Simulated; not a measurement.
**MnPd: a line through a two-coordinate scan**

An exercise on one series of results from a longer session: the logs are not shown, and one member is left open.

Program: an electronic-structure code. Level of theory: DFT PBE, scalar-relativistic, plane waves, PAW. These are calculated values, not measurements.

57 further runs of the same task are left out: 57 set aside as unsound or not needed.

## The structure to begin with

Symmetry: Pm-3m, No. 221, cubic system. Conventional cell: a = 3.123 Å, b = 3.123 Å, c = 3.123 Å, α = 90.00°, β = 90.00°, γ = 90.00°. Mn (site symmetry m-3m) has 8 Pd at 2.70 Å as nearest neighbours. Pd (site symmetry m-3m) has 8 Mn at 2.70 Å as nearest neighbours.

Coordinates:

```
Mn Pd
1.0
     3.12340    0.00000    0.00000
     0.00000    3.12340    0.00000
     0.00000    0.00000    3.12340
Mn Pd
1 1
Cartesian
  0.0000 0.0000 0.0000
  1.5617 1.5617 1.5617
```

It goes back to an entry of the Materials Project, which need not be the stable form.

This cell was relaxed beforehand with the same method: volume 15.24 Å³/atom, gap on the mesh none (metal), site moments up to 4.0 μB.

## Plan of the line

The energy is mapped over volume and a fixed ferromagnetic moment.

The axes are (1) volume per atom: 9 values from 11.43 to 19.04 Å³; (2) total spin moment of the cell, held fixed: 11 values from 0.00 to 4.10 μB.

Nothing else is relaxed (shape and fractional coordinates fixed). Points are written as (first, second).

Set-up of the first run:

input.yaml

```yaml
crystal:
  lattice:
    - [2.8378367445, 0.0, 0.0]
    - [0.0, 2.8378367445, 0.0]
    - [0.0, 0.0, 2.8378367445]
  atoms:
    - { symbol: Mn, position: [0.0, 0.0, 0.0] }
    - { symbol: Pd, position: [0.5, 0.5, 0.5] }
basis:
  ecutwfc: 520.0
kpoints:
  mp_grid: { grid: [16, 16, 16] }
hamiltonian:
  xc: pbe
scf:
  occupations: { method: gaussian, width: 0.15 }
  lower_state_search: "off"
output:
  forces: true
  stress: true
  eigenvalues: true
```

The run is started by

```
dft run input.yaml --threads 2 --pin off --max-ram 4096MiB --backend cpu --events-out ev --progress --plain --runs-dir out
```

Among the steps run: Grid point (11.43 Å³, 0.00 μB); Grid point (12.38 Å³, 0.00 μB); The run at (13.33 Å³, 0.00 μB); The run at (14.28 Å³, 0.00 μB); Point (15.24 Å³, 0.00 μB); The run at (16.19 Å³, 0.00 μB); Point (17.14 Å³, 0.00 μB); Grid point (18.09 Å³, 0.00 μB); Grid point (19.04 Å³, 0.00 μB).

One table of the session follows, with a row left open; its other results are not shown here.

```
volume per atom (Å³)  energy (meV/atom)  pressure (GPa)
               11.43                241              46
               12.38                 53              19
               13.33                  0               0
               14.28                  ?               ?
               15.24                128             −19
               16.19                258             −24
               17.14                411             −27
               18.09                577             −29
               19.04                750             −29
```

Estimate the missing values for volume per atom (Å³) = 14.28.

Worked estimate for «energy (meV/atom)». A straight line through the neighbours (13.33, 0) and (15.24, 128) gives 0 + (128 − 0) × (14.28 − 13.33) / (15.24 − 13.33) = 64; a parabola fitted to 4 rows on both sides gives 33.

As computed: energy (meV/atom): 35; pressure (GPa): −11. In «energy (meV/atom)» the line misses by +29 and the parabola by -2.

Energies count from the lowest point of the line.

What this shows: Along the line the energy is lowest at 13.33 Å³. Three points round the minimum, joined by a parabola, put the minimum at 13.427 Å³, with a curvature of about 97 meV/atom per (Å³)². The well is lopsided: two grid steps out, the energy rises by 241 meV/atom towards smaller values and 128 meV/atom towards larger ones. The highest point computed, at 19.04 Å³, lies 750 meV/atom above the lowest. This is one cut through a surface in two coordinates; the map's lowest point lies off it. Spin polarisation is off in the runs that give these values; a magnetic solution could lie lower.

Run times: 12 timed runs behind this (inputs of 2 atoms) needed 1.2 s to 11 min of wall time each (median 1.7 s), on 2 threads of Intel Xeon 6975P-C (Granite Rapids). For example: PBE single point (9 runs), 1.2 to 1.9 s each; PBE cell relaxation, 15 s. This isn't a like-for-like benchmark. The hosts were shared, and the program was a development build.
